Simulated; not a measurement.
## Notes on IBrO

```
I O Br
1.0
     4.15019    0.00294    0.00984
     0.00254    3.59241   -0.00541
     0.01957   -0.01240    8.24921
I O Br
2 2 2
Cartesian
  4.1280 1.7897 1.1110
  2.0600 0.0001 7.2304
  0.1898 3.5376 8.0250
  1.9910 1.8620 0.2801
  4.1363 3.5562 2.8089
  2.1183 1.8610 5.4291
```

Single point with BLYP, no spin polarisation. Cutoff 420 eV, PAW datasets, 4×5×3 (shifted by 0, 0.5, 0.5 steps) k mesh, fermi-dirac filling (width 0.0191 eV).

(1) How is the charge shared?

(2) Is the cell too large or too small?

(3) What happens at the Fermi level?

(4) Describe some of the short contacts.

Origin: a cell with some sites substituted, so it need not be a known compound. Caveats: many states at the Fermi level without spin polarisation, so a magnetic state may lie lower; the k mesh is coarse if the cell is a metal; atoms or cell far from equilibrium; forces of this functional can be a tenth off on these datasets.

## Answers

(1) Bader charges in e: I +1.32 to +1.38, Br -0.34 to -0.31, O -1.02. In the mean I gives up most and O takes most.

(2) The pressure is 38.4 GPa (compression positive), so with the atoms held at these fractions the cell would first expand; the forces are large, so a full relaxation may end otherwise. The principal stresses 28.4, 37.7, 48.9 GPa differ, so its shape would change too.

(3) It is a metal, with about 2.7 states/eV a cell as the mean within 0.25 eV of the Fermi level, mostly I p (54 %), Br p (20 %) and O p (18 %).

(4) I–O at 2.04 Å: least valence density 0.83 e/Å³ and ELF 0.41 there. I–Br at 2.45 Å: least valence density 0.64 e/Å³ and ELF 0.47 there. O–O at 2.53 Å: least valence density 0.20 e/Å³ and ELF 0.06 there. These are pseudo-fields; inside the PAW spheres they differ from the all-electron ones.

The run behind this (6 atoms in its input) took 67 s on 2 threads (processor not recorded). The program was a development build.
